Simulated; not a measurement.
**Calculated ¹⁷O NMR of the central transition for BaPbO₃**

Cell: a structure deposited in the COD, its atoms then relaxed with PBE in this cell.

Space group Imma (No. 74); a = 6.0070, b = 8.4760, c = 6.0630 Å.

```
site  Wyckoff  site symmetry       x       y       z
  Ba       4e            mm2  0.5000  0.7500  0.4938
  Pb       4b          2/m..  0.0000  0.0000  0.5000
  O5       8g            .2.  0.2500  0.9574  0.2500
  O9       4e            mm2  0.0000  0.2500  0.4253
```

One atom of each set is listed; the run and its k-mesh use a cell of 10 atoms with edges of 6.01, 6.01, 6.01 Å.

Computed with an electronic-structure code: DFT, LDA, plane waves and PAW, scalar-relativistic, 420 eV cutoff, Γ-centred 7×7×7 k-points, Fermi–Dirac smearing 0.02 eV.

¹⁷O has I = 5/2 and Q = -25.58 mb (Pyykkö 2018); at 23.5 T its Larmor frequency is ν₀ = 135.7 MHz. Only the quadrupole interaction is simulated: positions count from each site's isotropic chemical shift, and J coupling is left out, as are shift anisotropy and dipolar coupling, which fast spinning averages.

(1) What does the ¹⁷O spectrum (fast magic-angle spinning) show for each site?

Answers

(1) 

```tsv
site	first shell	C_Q (MHz)	η	P_Q (MHz)	δ_QIS (ppm)	breadth (kHz)
O5	2 Pb at 2.16 Å, angle 161°; also 4 Ba at 2.74–3.29 Å	-7.51	0.12	7.53	-18.5	5.57
O9	2 Pb at 2.17 Å, angle 156°; also 3 Ba at 2.62–3.04 Å	-7.36	0.10	7.37	-17.7	5.31
```

δ_QIS = −(ν_Q²/30ν₀²)[I(I+1) − 3/4](1 + η²/3) × 10⁶ ppm with ν_Q = 3|C_Q|/[2I(2I−1)]; it falls as 1/B₀² in ppm, and the breadth as 1/B₀ in kHz.

At O5 V_zz points along the line of its two bonds (within 2°). At O9 V_zz runs parallel to the line that joins its two neighbours (within 1°).

Without spin–orbit coupling the gradients at and beside Pb can be off by some per cent, at some sites by more. With a gap of 0.3 eV on this mesh, the gradients can still move by some per cent as the k-mesh gets denser.

Run time: the run behind this (10 atoms in its input) took 7.8 s on 4 threads of Intel Xeon 6975P-C (Granite Rapids), with a peak memory of 0.88 GiB. The command was `dft run input.yaml --threads 4 --pin off --max-ram 8192MiB --backend cpu --events-out ev --progress --plain --runs-dir out`. The host was shared with other jobs. The program was a development build.
